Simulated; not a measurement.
## Cu started on a Ga site and Cu started on a Ga site, 5.90 Å apart on the ideal sites in spinel ZnGa2O4, 56 atoms, charge 0 (first site at 0.500, 0.500, 0.500 in fractions of the cell)

All numbers come from an electronic-structure code (PAW, plane waves, no spin–orbit coupling) at the single k point (¼, ¼, ¼) without its symmetry partners. The atoms were relaxed with PBEsol in a fixed cell; other functionals are single points on those atoms unless said otherwise. The valence top and gap of the host come from its small cell on a dense mesh, with the band extrema sought between the mesh points, lined up by the mean potential, PBEsol gap 2.50 eV, r²SCAN gap 3.20 eV.

Cell: a = 8.340 Å, b = 8.340 Å, c = 8.340 Å, α = 90.00°, β = 90.00°, γ = 90.00°.

Nearest atoms after relaxation, from the placed atom (for vacancies from the middle of the vacant sites): O at 2.00 Å, O at 2.00 Å, O at 2.00 Å, O at 2.01 Å, O at 2.01 Å, O at 2.01 Å, Ga at 2.94 Å, Ga at 2.94 Å.

Chemical potentials μ are those of reference phases of the elements at zero temperature by the same functional (the usual solids, diamond for C, grey Sn, and the molecules H2, N2, O2, F2, Cl2, Br2 and S8).

```tsv
functional	E(defect) − E(host) − Σ nμ + q·E_VBM (eV)	monopole (eV)	alignment (eV)	formation energy at E_F = VBM (eV)	moment (μB)	wall time, shared host
PBEsol	8.03	0.00	0.00	8.03	4.0	4.4 s on NVIDIA GB200 (relaxation)
```

(1) Estimate the formation energy and moment that r²SCAN gives on these atoms.

r²SCAN one-electron levels near the gap (the ten most localised at most), from the host's valence top:

```csv
level (eV),spin,filling,atoms sharing it,element of the atom with most weight
-0.23,down,1.00,28.7,spread
-0.06,up,1.00,31.7,spread
0.14,up,1.00,19.6,spread
0.22,up,1.00,16.5,Cu
0.33,up,1.00,16.6,Cu
0.37,up,1.00,12.8,Cu
1.76,down,0.00,6.7,Cu
1.87,down,0.00,6.8,Cu
1.99,down,0.00,6.9,Cu
2.07,down,0.00,6.9,Cu
```

PBEsol tends to spread a hole over several anions where a hybrid would trap it on one, and single points on PBEsol atoms lack that distortion.

All elements are taken at their own reference at once; growth conditions shift these energies, within the limits that competing phases set.

One k point and a cell of this size can leave errors of several tenths of an eV in such numbers.

## Answers

(1) 7.63 eV at E_F = VBM, moment 4.0 μB.
